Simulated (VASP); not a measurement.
# CdS: molecular dynamics at constant pressure, by LANGEVIN_GAMMA_L and PMASS

CdS, P6_3mc (no. 186), 192 atoms in the cell. PBE, molecular dynamics; PAW potentials Cd, S (PBE set).

| LANGEVIN_GAMMA_L | PMASS | Mean volume (Å³/atom) | Mean temperature of atoms and cell together (K) | Standard error of the mean temperature (K) | Relative fluctuation of the kinetic energy | Canonical value of that fluctuation |
|---|---|---|---|---|---|---|
| 5 | 5 | 26.331 | 496 | 2.5 | 0.060 | 0.059 |
| 5 | 100 | 26.332 | 495 | 2.2 | 0.060 | 0.059 |
| 5 | 1000 | 26.333 | 495 | 2.2 | 0.060 | 0.059 |
| 5 | 10000 | 26.335 | 495 | 2.2 | 0.060 | 0.059 |
| 1 | 500 | 26.330 | 495 | 1.8 | 0.059 | 0.059 |
| 50 | 500 | 26.335 | 495 | 2.4 | 0.060 | 0.059 |

Limits: the forces come from a machine-learned force field (ML_FF) trained on 24 atoms, 2x1x2 mesh in a run that isn't shown, not from a calculation at each step.

## Input of the first row

INCAR:
```
SYSTEM = CdS
ML_LMLFF = .TRUE.       
ML_MODE  = run          
IBRION   = 0              ! ionic algorithm
ISYM     = 0            
ML_OUTBLOCK= 10           
TEBEG    = 500          
TEEND    = 500          
MDALGO   = 3            
ISIF     = 3              ! what is computed and relaxed
LANGEVIN_GAMMA= 5 5          
LANGEVIN_GAMMA_L= 5            
PMASS    = 5            
NSW      = 20000          ! ionic steps
POTIM    = 2.0            ! step
RANDOM_SEED= 627151 0 0    
```

KPOINTS:
```
k-points
0
Gamma
  1 1 1
```

POSCAR:
```
CdS
1.0
   16.6000000000      0.0000000000      0.0000000000
   -8.3000000000     14.3760217028      0.0000000000
    0.0000000000      0.0000000000     20.2110000000
Cd S
96 96
Direct
    0.1666666667      0.0833333333      0.1666666667
    0.1666666667      0.0833333333      0.5000000000
    0.1666666667      0.0833333333      0.8333333333
    0.1666666667      0.3333333333      0.1666666667
    0.1666666667      0.3333333333      0.5000000000
    0.1666666667      0.3333333333      0.8333333333
    0.1666666667      0.5833333333      0.1666666667
    0.1666666667      0.5833333333      0.5000000000
    0.1666666667      0.5833333333      0.8333333333
    0.1666666667      0.8333333333      0.1666666667
    0.1666666667      0.8333333333      0.5000000000
    0.1666666667      0.8333333333      0.8333333333
    0.4166666667      0.0833333333      0.1666666667
    0.4166666667      0.0833333333      0.5000000000
    0.4166666667      0.0833333333      0.8333333333
    0.4166666667      0.3333333333      0.1666666667
    0.4166666667      0.3333333333      0.5000000000
    0.4166666667      0.3333333333      0.8333333333
    0.4166666667      0.5833333333      0.1666666667
    0.4166666667      0.5833333333      0.5000000000
    0.4166666667      0.5833333333      0.8333333333
    0.4166666667      0.8333333333      0.1666666667
    0.4166666667      0.8333333333      0.5000000000
    0.4166666667      0.8333333333      0.8333333333
    0.6666666667      0.0833333333      0.1666666667
    0.6666666667      0.0833333333      0.5000000000
    0.6666666667      0.0833333333      0.8333333333
    0.6666666667      0.3333333333      0.1666666667
    0.6666666667      0.3333333333      0.5000000000
    0.6666666667      0.3333333333      0.8333333333
    0.6666666667      0.5833333333      0.1666666667
    0.6666666667      0.5833333333      0.5000000000
    0.6666666667      0.5833333333      0.8333333333
    0.6666666667      0.8333333333      0.1666666667
    0.6666666667      0.8333333333      0.5000000000
    0.6666666667      0.8333333333      0.8333333333
    0.9166666667      0.0833333333      0.1666666667
    0.9166666667      0.0833333333      0.5000000000
    0.9166666667      0.0833333333      0.8333333333
    0.9166666667      0.3333333333      0.1666666667
    0.9166666667      0.3333333333      0.5000000000
    0.9166666667      0.3333333333      0.8333333333
    0.9166666667      0.5833333333      0.1666666667
    0.9166666667      0.5833333333      0.5000000000
    0.9166666667      0.5833333333      0.8333333333
    0.9166666667      0.8333333333      0.1666666667
    0.9166666667      0.8333333333      0.5000000000
    0.9166666667      0.8333333333      0.8333333333
    0.0833333333      0.1666666667      0.0000000000
    0.0833333333      0.1666666667      0.3333333333
    0.0833333333      0.1666666667      0.6666666667
    0.0833333333      0.4166666667      0.0000000000
    0.0833333333      0.4166666667      0.3333333333
    0.0833333333      0.4166666667      0.6666666667
    0.0833333333      0.6666666667      0.0000000000
    0.0833333333      0.6666666667      0.3333333333
    0.0833333333      0.6666666667      0.6666666667
    0.0833333333      0.9166666667      0.0000000000
    0.0833333333      0.9166666667      0.3333333333
    0.0833333333      0.9166666667      0.6666666667
    0.3333333333      0.1666666667      0.0000000000
    0.3333333333      0.1666666667      0.3333333333
    0.3333333333      0.1666666667      0.6666666667
    0.3333333333      0.4166666667      0.0000000000
    0.3333333333      0.4166666667      0.3333333333
    0.3333333333      0.4166666667      0.6666666667
    0.3333333333      0.6666666667      0.0000000000
    0.3333333333      0.6666666667      0.3333333333
    0.3333333333      0.6666666667      0.6666666667
[... 71 lines left out ...]
    0.9166666667      0.5833333333      0.9583333333
    0.9166666667      0.8333333333      0.2916666667
    0.9166666667      0.8333333333      0.6250000000
    0.9166666667      0.8333333333      0.9583333333
    0.0833333333      0.1666666667      0.1250000000
    0.0833333333      0.1666666667      0.4583333333
    0.0833333333      0.1666666667      0.7916666667
    0.0833333333      0.4166666667      0.1250000000
    0.0833333333      0.4166666667      0.4583333333
    0.0833333333      0.4166666667      0.7916666667
    0.0833333333      0.6666666667      0.1250000000
    0.0833333333      0.6666666667      0.4583333333
    0.0833333333      0.6666666667      0.7916666667
    0.0833333333      0.9166666667      0.1250000000
    0.0833333333      0.9166666667      0.4583333333
    0.0833333333      0.9166666667      0.7916666667
    0.3333333333      0.1666666667      0.1250000000
    0.3333333333      0.1666666667      0.4583333333
    0.3333333333      0.1666666667      0.7916666667
    0.3333333333      0.4166666667      0.1250000000
    0.3333333333      0.4166666667      0.4583333333
    0.3333333333      0.4166666667      0.7916666667
    0.3333333333      0.6666666667      0.1250000000
    0.3333333333      0.6666666667      0.4583333333
    0.3333333333      0.6666666667      0.7916666667
    0.3333333333      0.9166666667      0.1250000000
    0.3333333333      0.9166666667      0.4583333333
    0.3333333333      0.9166666667      0.7916666667
    0.5833333333      0.1666666667      0.1250000000
    0.5833333333      0.1666666667      0.4583333333
    0.5833333333      0.1666666667      0.7916666667
    0.5833333333      0.4166666667      0.1250000000
    0.5833333333      0.4166666667      0.4583333333
    0.5833333333      0.4166666667      0.7916666667
    0.5833333333      0.6666666667      0.1250000000
    0.5833333333      0.6666666667      0.4583333333
    0.5833333333      0.6666666667      0.7916666667
    0.5833333333      0.9166666667      0.1250000000
    0.5833333333      0.9166666667      0.4583333333
    0.5833333333      0.9166666667      0.7916666667
    0.8333333333      0.1666666667      0.1250000000
    0.8333333333      0.1666666667      0.4583333333
    0.8333333333      0.1666666667      0.7916666667
    0.8333333333      0.4166666667      0.1250000000
    0.8333333333      0.4166666667      0.4583333333
    0.8333333333      0.4166666667      0.7916666667
    0.8333333333      0.6666666667      0.1250000000
    0.8333333333      0.6666666667      0.4583333333
    0.8333333333      0.6666666667      0.7916666667
    0.8333333333      0.9166666667      0.1250000000
    0.8333333333      0.9166666667      0.4583333333
    0.8333333333      0.9166666667      0.7916666667
```

Commands:
```
cat potpaw_PBE.64/Cd/POTCAR potpaw_PBE.64/S/POTCAR > POTCAR
cp ../ML_FF ML_FF
mpirun -np 8 vasp_std > vasp.out
```

Changes of the last row against the first:
```
- LANGEVIN_GAMMA_L = 5
- PMASS = 5
+ LANGEVIN_GAMMA_L = 50
+ PMASS = 500
```

VASP 6.6.1 took 118 s on 8 cores (Intel Xeon Platinum 8488C (Sapphire Rapids)), a shared host.
